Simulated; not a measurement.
# CdS: short molecular dynamics of a 16-atom cell

How do the atoms of CdS (wurtzite) move when started on their sites? Runs: r2SCAN, 30 steps of 3 fs under a Nosé-Hoover thermostat at 1300 K; r2SCAN, 30 steps of 1 fs under a Langevin thermostat and barostat at 800 K. The cell is a 2×2×1 supercell of the structure relaxed with r2SCAN.

Program: an electronic-structure code. Level of theory: DFT, plane waves, PAW, no spin polarisation. These are calculated values, not measurements.

## 1. The starting structure

The cell holds 16 atoms (Cd8S8): a = 8.329 Å, b = 8.329 Å, c = 6.766 Å, α = 90.00°, β = 90.00°, γ = 120.00°.

As a file:

```xyz
16
Lattice="8.3292 0.0000 0.0000 -4.1646 7.2133 0.0000 0.0000 0.0000 6.7660" Properties=species:S:1:pos:R:3 pbc="T T T"
Cd    0.0000    2.4044   -0.0065
Cd    2.0823    1.2022    3.3765
S     0.0000    2.4044    2.5438
S     2.0823    1.2022    5.9268
Cd   -2.0823    6.0111   -0.0065
Cd    0.0000    4.8089    3.3765
S    -2.0823    6.0111    2.5438
S     0.0000    4.8089    5.9268
Cd    4.1646    2.4044   -0.0065
Cd    6.2469    1.2022    3.3765
S     4.1646    2.4044    2.5438
S     6.2469    1.2022    5.9268
Cd    2.0823    6.0111   -0.0065
Cd    4.1646    4.8089    3.3765
S     2.0823    6.0111    2.5438
S     4.1646    4.8089    5.9268
```

## 2. Run 1: r2SCAN

input.yaml reads:

```yaml
crystal:
  lattice:
    - [8.3292025366, -1.0e-10, 0.0]
    - [-4.1646012683, 7.21330099, 0.0]
    - [0.0, 0.0, 6.7660104976]
  atoms:
    - { symbol: Cd, position: [0.1666666667, 0.3333333333, -0.0009631151] }
    - { symbol: Cd, position: [0.3333333333, 0.1666666667, 0.4990368849] }
    - { symbol: S, position: [0.1666666667, 0.3333333333, 0.3759631151] }
    - { symbol: S, position: [0.3333333333, 0.1666666667, 0.8759631151] }
    - { symbol: Cd, position: [0.1666666667, 0.8333333333, -0.0009631151] }
    - { symbol: Cd, position: [0.3333333333, 0.6666666667, 0.4990368849] }
    - { symbol: S, position: [0.1666666667, 0.8333333333, 0.3759631151] }
    - { symbol: S, position: [0.3333333333, 0.6666666667, 0.8759631151] }
    - { symbol: Cd, position: [0.6666666667, 0.3333333333, -0.0009631151] }
    - { symbol: Cd, position: [0.8333333333, 0.1666666667, 0.4990368849] }
    - { symbol: S, position: [0.6666666667, 0.3333333333, 0.3759631151] }
    - { symbol: S, position: [0.8333333333, 0.1666666667, 0.8759631151] }
    - { symbol: Cd, position: [0.6666666667, 0.8333333333, -0.0009631151] }
    - { symbol: Cd, position: [0.8333333333, 0.6666666667, 0.4990368849] }
    - { symbol: S, position: [0.6666666667, 0.8333333333, 0.3759631151] }
    - { symbol: S, position: [0.8333333333, 0.6666666667, 0.8759631151] }
kpoints:
  mp_grid: { grid: [3, 3, 2] }
hamiltonian:
  xc: r2scan
scf:
  occupations: { method: fermi_dirac, width: 0.112 }
md:
  ensemble: nvt_nose_hoover
  temperature: 1300
  timestep: 3.0
  n_steps: 30
  initial_velocities: maxwell_boltzmann
  seed: 1344
```

On the command line:

```bash
$ dft run input.yaml --threads 4 --pin off --max-ram 3686MiB --backend cpu --events-out ev --progress --plain --runs-dir out
```

The program printed:

```text
Warning: md: disabling space-group detection — thermal motion breaks the input geometry's symmetry, so no spatial operation reduces the k-mesh or symmetrises the density; time reversal is kept, so that k and −k are solved as one point where they differ and the mesh holds both, and exact exchange and, on two spinor components, a DFT+U term hold to it where the run has them: on two components no moment then forms, and a state that bears one, which a typed moment (crystal.atoms[].spin; refused beside efield: under a hybrid functional) reaches, can lie lower, under hf by electronvolts; crystal.symmetry.detect: false (a key that needs symmetry detection or time reversal refuses this as the deck is read) with time_reversal: false beside it drops time reversal too
Warning: RAYON_NUM_THREADS=4 ignored (pool sized by the plan → 4); use --threads N
band count auto-derived: 126 (N_el = 208.0; filled up to band 104; 125 by the electrons, moments and atoms)
Engine: dft, aarch64-unknown-linux-gnu
Pseudopotentials: kind: paw
Pseudopotential: Cd, paw, valence charge 20, recommended cutoff 500 eV (meta_gga), Cd.paw
Pseudopotential: S, paw, valence charge 6, recommended cutoff 500 eV (meta_gga), S.paw
Functional definition: r2SCAN
  parameter k0 = 0.174
  parameter k1 = 0.065
  parameter a1 = 4.9479
  exchange = r2scan_x(k0 = k0, k1 = k1, a1 = a1)
  correlation = r2scan_c
Crystal: 16 atoms, lattice volume = 406.509 Å³
Basis set: ecut = 500 eV, 10273 PW (Γ), exchange–correlation on 256×256×200 points (64 copies of the dense FFT grid, shifted against one another)
Bands: 126, of which v1, the nominal top of the filled ones, is band 104 counted from 1 (103 counted from 0)
Symmetry: 1 space group operations
k-points: 10 of 18 (time reversal used)
Non-local potential: Cd, projectors of the file, l = 0: 3, l = 1: 2, l = 2: 2, l = 3: 1
Non-local potential: S, projectors of the file, l = 0: 2, l = 1: 2, l = 2: 2
PAW form: soft (Blöchl's): semilocal exchange-correlation on the pseudo side does not see the compensation charge
PAW frozen core: Cd, regenerated for the run's functional (the file was generated under x = pbe(κ = 0.804, μ = 0.2195149727645171), c = pbe(β = 0.06672455060314922))
PAW frozen core: S, regenerated for the run's functional (the file was generated under x = pbe(κ = 0.804, μ = 0.2195149727645171), c = pbe(β = 0.06672455060314922))
PAW one-centre angular grid: Cd, 590 points (default); XC on 160 Gauss nodes
PAW one-centre angular grid: S, 302 points (default); XC on 160 Gauss nodes
Initial density: superposition of atomic densities (neutral atoms: chi_scale 0, normalization atom), corrected by the library's trained network
Initial wavefunctions: pseudopotential atomic-orbital guess
Functional: x = r2scan, c = r2scan; τ floored in thin density (d = 2e-4 eV/Å³)
SCF iter   1: F=—  HF=-73404.824339 eV  |F-HF|=—  |Δ(HF+E_count)|=         —  Δρ=5.98e-3  dr2=7.62e-2  dr2_τ=1.28e-1  ethr=1.77e-3  ⟨swp⟩=7.5  Hψ=5002  notcnv=0  defer=8
preconditioner: auto → Resta (q_TF=auto, 2.440 Å⁻¹)  ε∞=4.3  [insulator: Δε(μ)=1.606 eV  Ē_g=12.094 eV  σ=0.112 eV  W_gap=1.00  n_scr=94 (ndim 8)  ℏωp=22.1 eV  f_vac=0.134  D(μ)=0.00/eV (n_scr^D=0)  ε∞_Penn≈4.3]
SCF iter   2: F=—  HF=-73404.908793 eV  |F-HF|=—  |Δ(HF+E_count)|=   8.45e-2  Δρ=3.39e-3  dr2=2.02e-2  dr2_τ=3.81e-3  ethr=3.66e-5  ⟨swp⟩=2.3  Hψ=2325  notcnv=0  defer=106
SCF iter   3: F=—  HF=-73404.917285 eV  |F-HF|=—  |Δ(HF+E_count)|=   8.49e-3  Δρ=6.94e-4  dr2=1.48e-3  dr2_τ=7.31e-5  ethr=9.71e-6  ⟨swp⟩=2.0  Hψ=1241  notcnv=0  defer=106
SCF iter   4: F=—  HF=-73404.917927 eV  |F-HF|=—  |Δ(HF+E_count)|=   6.41e-4  Δρ=1.43e-4  dr2=8.86e-5  dr2_τ=5.24e-6  ethr=7.10e-7  ⟨swp⟩=2.3  Hψ=2113  notcnv=0  defer=106
SCF iter   5: F=—  HF=-73404.917945 eV  |F-HF|=—  |Δ(HF+E_count)|=   1.83e-5  Δρ=4.87e-5  dr2=9.87e-6  dr2_τ=3.43e-7  ethr=4.26e-8  ⟨swp⟩=2.0  Hψ=1777  notcnv=0  defer=106
SCF iter   6: F=—  HF=-73404.918085 eV  |F-HF|=—  |Δ(HF+E_count)|=   1.40e-4  Δρ=8.41e-6  dr2=4.36e-7  dr2_τ=1.77e-8  ethr=4.74e-9  ⟨swp⟩=2.0  Hψ=1809  notcnv=0  defer=106
SCF iter   7: F=-73404.918085 eV  HF=-73404.918085 eV  |F-HF|=9.46e-9  |Δ(HF+E_count)|=   2.89e-7  Δρ=1.95e-6  dr2=1.50e-8  dr2_τ=1.99e-9  ethr=7.69e-12  ⟨swp⟩=3.0  Hψ=4941  notcnv=0
SCF 1 converged in 7 iterations: F = -73404.918085 eV  dr2 = 1.50e-8
md step     0: t =     0.00 fs  T =  1300.0 K  F+E_penalty+E_count = -73404.91808533 eV  E_kin = 2.520570 eV  conserved = -73402.39751535 eV  (7 SCF iters)
[... 13 lines left out ...]
md step     1: t =     3.00 fs  T =  1286.9 K  F+E_penalty+E_count = -73404.89267298 eV  E_kin = 2.495198 eV  conserved = -73402.39748050 eV  (8 SCF iters)
[... 23 lines left out ...]
md step     3: t =     9.00 fs  T =  1187.0 K  F+E_penalty+E_count = -73404.69791923 eV  E_kin = 2.301526 eV  conserved = -73402.39669499 eV  (8 SCF iters)
[... 1 line left out ...]
md step     5: t =    15.00 fs  T =  1015.8 K  F+E_penalty+E_count = -73404.36252615 eV  E_kin = 1.969486 eV  conserved = -73402.39500172 eV  (5 SCF iters)
[... 1 line left out ...]
md step     7: t =    21.00 fs  T =   829.4 K  F+E_penalty+E_count = -73403.99489616 eV  E_kin = 1.608085 eV  conserved = -73402.39296693 eV  (3 SCF iters)
[... 1 line left out ...]
md step     9: t =    27.00 fs  T =   691.8 K  F+E_penalty+E_count = -73403.71971374 eV  E_kin = 1.341375 eV  conserved = -73402.39176766 eV  (3 SCF iters)
[... 11 lines left out ...]
md step    10: t =    30.00 fs  T =   654.8 K  F+E_penalty+E_count = -73403.64309677 eV  E_kin = 1.269656 eV  conserved = -73402.39177163 eV  (8 SCF iters)
Step cancelled. What follows is not a result of the run: it is the report of the last solve that finished, which converged after 8 SCF iterations.
Free energy (F): -73403.643097 eV
Harris-Foulkes:  -73403.643097 eV  (|F-HF|=4.37e-11)
Internal energy: -73403.642653 eV  (E = F + TS)
E sigma→0 (E₀):  -73403.642875 eV
Entropy (-TS):   -0.000444 eV (-0.028 meV/atom)
Fermi energy:    7.228086 eV
--- Per-component energies (eV) ---
  E_band       = -4338.565865
  E_kinetic    = 4896.636837
  E_local      = -32618.582342  (includes V_loc(G=0)·N_el)
  E_nonlocal   = 505.087453
  E_hartree    = 14979.860395
  E_xc         = -2080.053890
  E_vxc        = -2722.422230  (∫ρ·V_xc dr)
  E_paw        = -37726.990047  (= ΣΔE_a)
  E_vpaw       = -4532.993194  (= ΣTr[D̂ρ^β])
  E_aug_tail   = 0.000054  (compensation charges beyond the density's cutoff)
  E_vtau       = 173.986277  (kinetic-family band-sum trace: ∫τ·v_τ [+ j·A + Jᵃ·Aᵃ] dr)
  E_ewald      = -21354.204814
  E_core_change = -5.396299  (= ΣΔE_core)
  E_smearing   = -0.000444  (= −TS)
  E_closure    = 0.000000  (closes the sum)
  Σ components = -73403.643097   (vs F -73403.643097, Δ=0.00e0)
--- Forces (eV/Å), atoms counted from 1 ---
  atom   1  Cd     0.31991296     0.19267112     0.13422827
  atom   2  Cd    -0.48554629    -0.01857255    -0.11220391
  atom   3  S      1.15717639    -0.89307432    -0.52501238
  atom   4  S     -0.58282638    -1.04984388     0.15367783
  atom   5  Cd     0.01868693     0.17561572    -0.05980544
  atom   6  Cd     0.24984426     1.73522287     0.53846291
  atom   7  S     -0.03560187    -0.54797586    -0.15451210
  atom   8  S      0.29854842     0.57417505    -0.48727822
  atom   9  Cd    -1.35749518     0.97292168     1.02955391
  atom  10  Cd    -0.27024438    -1.29978316     0.41252063
  atom  11  S     -0.25021624    -0.01464021    -0.38032536
  atom  12  S      1.69139798    -0.75735875    -1.03190594
  atom  13  Cd    -0.04383795    -1.14455858    -0.02809420
  atom  14  Cd     1.05987448    -0.00551860     0.14022734
  atom  15  S     -1.82764545     0.99841140    -0.11771570
  atom  16  S      0.05796766     1.08231301     0.48817407
  max |Σ_I F_I| component: 8.29e-6 eV/Å
End of that report.
Error: SIGTERM received: cancelled by the caller after 10 completed MD steps
```

Wall time 7.7 min (4 threads of Arm Neoverse N1, shared host).

## 3. Frames and traces

The run was stopped at its time limit after 10 steps, short of the number asked for. What follows covers the steps that were done.

The trajectory, step by step (energies from step 0); msd is the mean square displacement from the start, the centre of mass held:

```
time (fs)  T (K)  potential energy change (meV/atom)  conserved energy change (meV/atom)  msd S (Å²)  msd Cd (Å²)
      0.0   1300                                 0.0                                0.00       0.000        0.000
      3.0   1287                                 1.6                                0.00       0.001        0.000
      6.0   1248                                 6.3                                0.02       0.002        0.001
      9.0   1187                                13.8                                0.05       0.005        0.003
     12.0   1107                                23.5                                0.10       0.008        0.005
     15.0   1016                                34.7                                0.16       0.012        0.008
     18.0    920                                46.5                                0.22       0.016        0.011
     21.0    829                                57.7                                0.28       0.020        0.015
     24.0    751                                67.4                                0.33       0.023        0.019
     27.0    692                                74.9                                0.36       0.026        0.023
     30.0    655                                79.7                                0.36       0.028        0.028
```

time (fs), T (K) and a bar:
```
      0.0       1300 ##############################
      3.0       1287 #############################
      6.0       1248 ############################
      9.0       1187 #########################
     12.0       1107 #####################
     15.0       1016 #################
     18.0        920 ############
     21.0        829 ########
     24.0        751 ####
     27.0        692 ##
     30.0        655
```

## 4. Snapshots as a file

Extended XYZ, with forces in eV/Å:

```xyz
16
Lattice="8.329 0.000 0.000 -4.165 7.213 0.000 0.000 0.000 6.766" Properties=species:S:1:pos:R:3:forces:R:3 pbc="T T T" time_fs=6.0 T=1248 dE=0.1004
Cd   -0.034    2.399   -0.008    0.048   -0.002    0.043
Cd    2.112    1.212    3.390   -0.149    0.060   -0.063
S    -0.027    2.416    2.551    0.328   -0.234   -0.095
S     2.080    1.253    5.926   -0.217   -0.371    0.078
Cd   -2.107    6.008   -0.004   -0.040    0.097   -0.053
Cd    0.009    4.767    3.370    0.113    0.387    0.106
S    -2.061    6.038    2.554   -0.002   -0.127   -0.030
S    -0.022    4.792    5.952    0.110    0.201   -0.152
Cd    4.177    2.375   -0.036   -0.233    0.204    0.286
Cd    6.247    1.254    3.374   -0.068   -0.388    0.066
S     4.175    2.409    2.537   -0.053   -0.025   -0.111
S     6.200    1.210    5.945    0.421   -0.212   -0.249
Cd    2.084    6.035    0.008   -0.006   -0.257   -0.058
Cd    4.172    4.800    3.375    0.287   -0.016    0.021
S     2.157    5.987    2.549   -0.551    0.329    0.059
S     4.152    4.760    5.908    0.010    0.353    0.153
16
Lattice="8.329 0.000 0.000 -4.165 7.213 0.000 0.000 0.000 6.766" Properties=species:S:1:pos:R:3:forces:R:3 pbc="T T T" time_fs=9.0 T=1187 dE=0.2202
Cd   -0.051    2.396   -0.008    0.074   -0.004    0.063
Cd    2.127    1.218    3.397   -0.209    0.078   -0.086
S    -0.039    2.421    2.554    0.482   -0.352   -0.158
S     2.078    1.278    5.925   -0.325   -0.526    0.107
Cd   -2.119    6.006   -0.003   -0.053    0.128   -0.070
Cd    0.013    4.747    3.368    0.153    0.590    0.167
S    -2.051    6.050    2.559   -0.001   -0.191   -0.047
S    -0.032    4.785    5.965    0.156    0.293   -0.219
Cd    4.182    2.360   -0.051   -0.388    0.325    0.434
Cd    6.247    1.279    3.372   -0.104   -0.558    0.113
S     4.181    2.411    2.533   -0.083   -0.035   -0.163
S     6.178    1.212    5.954    0.669   -0.337   -0.382
Cd    2.085    6.046    0.015   -0.008   -0.379   -0.076
Cd    4.175    4.796    3.374    0.446   -0.039    0.045
S     2.192    5.976    2.552   -0.825    0.488    0.048
S     4.146    4.737    5.900    0.015    0.518    0.224
16
Lattice="8.329 0.000 0.000 -4.165 7.213 0.000 0.000 0.000 6.766" Properties=species:S:1:pos:R:3:forces:R:3 pbc="T T T" time_fs=15.0 T=1016 dE=0.5556
Cd   -0.085    2.391   -0.009    0.130    0.005    0.094
Cd    2.157    1.228    3.410   -0.307    0.090   -0.114
S    -0.059    2.428    2.559    0.760   -0.581   -0.299
S     2.071    1.321    5.926   -0.512   -0.774    0.146
Cd   -2.144    6.003   -0.002   -0.062    0.163   -0.086
Cd    0.022    4.708    3.362    0.206    0.996    0.298
S    -2.030    6.074    2.568    0.002   -0.314   -0.083
S    -0.051    4.772    5.987    0.229    0.448   -0.334
Cd    4.193    2.332   -0.079   -0.754    0.589    0.718
Cd    6.247    1.328    3.370   -0.179   -0.851    0.222
S     4.190    2.415    2.524   -0.145   -0.046   -0.253
S     6.140    1.215    5.967    1.187   -0.595   -0.646
Cd    2.087    6.069    0.030   -0.012   -0.612   -0.089
Cd    4.184    4.787    3.373    0.761   -0.096    0.106
S     2.256    5.958    2.557   -1.330    0.774   -0.027
S     4.133    4.696    5.884    0.027    0.804    0.346
16
Lattice="8.329 0.000 0.000 -4.165 7.213 0.000 0.000 0.000 6.766" Properties=species:S:1:pos:R:3:forces:R:3 pbc="T T T" time_fs=21.0 T=829 dE=0.9232
Cd   -0.119    2.386   -0.010    0.195    0.044    0.116
Cd    2.185    1.239    3.422   -0.385    0.069   -0.123
S    -0.071    2.428    2.561    0.981   -0.770   -0.430
S     2.059    1.357    5.927   -0.623   -0.938    0.163
Cd   -2.168    6.001    0.000   -0.047    0.174   -0.084
Cd    0.032    4.671    3.358    0.236    1.367    0.421
S    -2.009    6.095    2.577   -0.003   -0.425   -0.117
S    -0.068    4.764    6.006    0.275    0.548   -0.418
Cd    4.201    2.306   -0.105   -1.117    0.829    0.936
Cd    6.246    1.375    3.368   -0.243   -1.080    0.326
S     4.198    2.418    2.512   -0.201   -0.045   -0.323
S     6.114    1.212    5.973    1.610   -0.790   -0.868
Cd    2.089    6.089    0.044   -0.019   -0.831   -0.077
Cd    4.195    4.777    3.372    1.002   -0.126    0.158
S     2.305    5.949    2.563   -1.699    0.973   -0.113
S     4.121    4.663    5.873    0.040    1.001    0.434
16
Lattice="8.329 0.000 0.000 -4.165 7.213 0.000 0.000 0.000 6.766" Properties=species:S:1:pos:R:3:forces:R:3 pbc="T T T" time_fs=24.0 T=751 dE=1.0789
Cd   -0.135    2.383   -0.010    0.232    0.080    0.124
Cd    2.199    1.244    3.429   -0.420    0.047   -0.122
S    -0.073    2.425    2.560    1.064   -0.837   -0.480
S     2.050    1.371    5.929   -0.639   -0.991    0.164
Cd   -2.181    6.000    0.000   -0.031    0.176   -0.078
Cd    0.037    4.655    3.356    0.244    1.521    0.472
S    -1.998    6.103    2.580   -0.010   -0.473   -0.132
S    -0.076    4.763    6.014    0.289    0.574   -0.449
Cd    4.204    2.293   -0.117   -1.252    0.913    1.003
Cd    6.246    1.397    3.368   -0.265   -1.171    0.368
S     4.202    2.420    2.505   -0.224   -0.038   -0.349
S     6.108    1.207    5.973    1.728   -0.832   -0.950
Cd    2.090    6.098    0.051   -0.025   -0.937   -0.064
Cd    4.201    4.773    3.372    1.067   -0.112    0.167
S     2.323    5.948    2.565   -1.804    1.022   -0.138
S     4.115    4.650    5.868    0.046    1.058    0.464
16
Lattice="8.329 0.000 0.000 -4.165 7.213 0.000 0.000 0.000 6.766" Properties=species:S:1:pos:R:3:forces:R:3 pbc="T T T" time_fs=30.0 T=655 dE=1.2750
Cd   -0.168    2.378   -0.011    0.320    0.193    0.134
Cd    2.226    1.255    3.441   -0.486   -0.019   -0.112
S    -0.069    2.413    2.555    1.157   -0.893   -0.525
S     2.027    1.391    5.934   -0.583   -1.050    0.154
Cd   -2.206    5.999    0.002    0.019    0.176   -0.060
Cd    0.048    4.625    3.354    0.250    1.735    0.538
S    -1.977    6.117    2.587   -0.036   -0.548   -0.155
S    -0.088    4.764    6.026    0.299    0.574   -0.487
Cd    4.207    2.271   -0.139   -1.357    0.973    1.030
Cd    6.244    1.439    3.368   -0.270   -1.300    0.413
S     4.206    2.422    2.487   -0.250   -0.015   -0.380
S     6.109    1.190    5.965    1.691   -0.757   -1.032
Cd    2.092    6.115    0.065   -0.044   -1.145   -0.028
Cd    4.217    4.763    3.371    1.060   -0.006    0.140
S     2.344    5.955    2.569   -1.828    0.998   -0.118
S     4.103    4.634    5.864    0.058    1.082    0.488
```

[end of part 1 of 2]
